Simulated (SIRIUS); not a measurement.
Input of a SIRIUS 7.10.0 run:

Contents of sirius.json:

```json
{
  "control": {
    "processing_unit": "cpu",
    "verbosity": 2,
    "num_bands_to_print": 21,
    "print_forces": true,
    "print_stress": true
  },
  "parameters": {
    "electronic_structure_method": "pseudopotential",
    "xc_functionals": ["XC_GGA_X_PBE", "XC_GGA_C_PBE"],
    "gk_cutoff": 9.2,
    "pw_cutoff": 18.4,
    "ngridk": [7, 7, 7],
    "shiftk": [0, 0, 0],
    "smearing": "fermi_dirac",
    "smearing_width": 0.0018374661,
    "num_bands": 21,
    "num_mag_dims": 0,
    "num_dft_iter": 100,
    "energy_tol": 1e-08,
    "density_tol": 1e-06
  },
  "iterative_solver": {
    "type": "davidson",
    "min_tolerance": 1e-09,
    "tolerance_scale": [0.1, 0.25]
  },
  "mixer": {
    "type": "anderson",
    "beta": 0.7,
    "max_history": 8
  },
  "settings": {
    "tol_ne": 1e-10,
    "pseudo_grid_cutoff": 6.5
  },
  "unit_cell": {
    "lattice_vectors": [
      [0.0, 6.046511535408, 6.046511535408],
      [6.046511535408, 0.0, 6.046511535408],
      [6.046511535408, 6.046511535408, 0.0]
    ],
    "atom_coordinate_units": "lattice",
    "atom_types": ["Ti", "Cl"],
    "atom_files": {
      "Ti": "Ti.json",
      "Cl": "Cl.json"
    },
    "atoms": {
      "Ti": [
        [0.001692, 0.01212, 0.004824]
      ],
      "Cl": [
        [0.244699, 0.249273, 0.256749],
        [0.747618, 0.755323, 0.748359]
      ]
    }
  }
}
```

Potentials or basis: PseudoDojo 0.4.1 PBE standard (scalar relativistic).

Launch:

```sh
$ upf_to_json Ti.upf
$ upf_to_json Cl.upf
$ OMP_NUM_THREADS=1 sirius.scf --input=sirius.json --output=out.json --task=0
```

**Question.** Estimate the pressure.

**Answer.** -5.1 GPa.

**Question.** Predict the band gap on the k mesh.

**Answer.** None (metal or under the smearing width).

**Question.** Estimate the largest force.

**Answer.** 0.091 eV/Å.

Forces on the atoms (eV/Å):
```
Ti  -0.008 -0.009 -0.008
Cl  -0.012 -0.035  0.083
Cl   0.020  0.044 -0.075
```

Caveat: semilocal functionals often make such compounds metallic where correlation or magnetic order opens a gap, which also shifts bond lengths.

Run time: the PBE single point behind this (3 atoms in its input) took 12 min on one thread of Arm Neoverse V1. The host was shared with other jobs.
